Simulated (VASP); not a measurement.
Runs of VASP 6.6.1 on NiS2. It takes space group R-3m (No. 166, trigonal). The conventional cell has a = 3.423 Å, b = 3.423 Å, c = 15.525 Å, α = 90.00°, β = 90.00°, γ = 120.00°. Ni (site symmetry -3m) has 6 S at 2.35 Å as nearest neighbours. Around S (site symmetry 3m) lie 3 Ni at 2.35 Å. The cell was built by a generator and needn't be a form met in nature.

```csv
level,spin,U,fixed moment (μB),gap on the mesh (eV),pressure (GPa),moment (μB),largest force (eV/Å)
PBEsol+U,"collinear, ferromagnetic start",Ni d U = 6 eV,2,-,-7.0,2.00,0.39
PBEsol+U,"collinear, zero start",Ni d U = 6 eV,-,none,-14.3,0.00,1.56
PBEsol,"collinear, ferromagnetic start",-,3,-,-4.2,3.00,(a)
PBEsol+U,"collinear, random start",Ni d U = 6 eV,-,none,-14.5,0.00,1.56
PBEsol,"collinear, random start",-,-,none,-12.5,0.00,1.46
PBEsol,"collinear, zero start",-,-,none,-12.5,0.00,1.46
PBEsol,off,-,-,none,-12.5,-,1.46
PBEsol+U,off,Ni d U = 6 eV,-,none,-14.3,-,1.56
PBEsol+U,"collinear, ferromagnetic start",Ni d U = 6 eV,-,none,-11.0,(c),(b)
PBEsol,"collinear, ferromagnetic start",-,-,none,-12.5,0.00,1.46
```

Alike in all rows: task single point; potentials or basis VASP PAW PBE potentials, release 64 (Ni, S); cell as given; k mesh 6 × 6 × 6; cutoff (eV) 520; smearing gaussian 0.05 eV.

Task: Estimate the missing entries.

Result: (a) 0.23; (b) 1.08; (c) 0.31.

Caveats: the PAW data sets were made with another functional, which shifts forces and pressure a little; the total moment is fixed, so each spin has its own Fermi level (some runs); a cell with one magnetic atom can't hold antiferromagnetic order, which such compounds often take (some runs); the moment is held away from its start (some runs); U without spin polarisation on a metal has little footing (some runs).

A gap of «none» marks a metal or a gap under the smearing width.

Wall-clock times with 3 atoms in the input: PBEsol+U single point (5 runs), 43 s to 2.3 min each; PBEsol single point (5 runs), 48 s to 2.5 min each. They ran on one MPI rank of Intel Xeon Platinum 8488C (Sapphire Rapids). Launch command: `mpirun -np 1 vasp_std > vasp.out`. Each time covers all that its run computed. The hosts were shared with other jobs, which can slow a run.
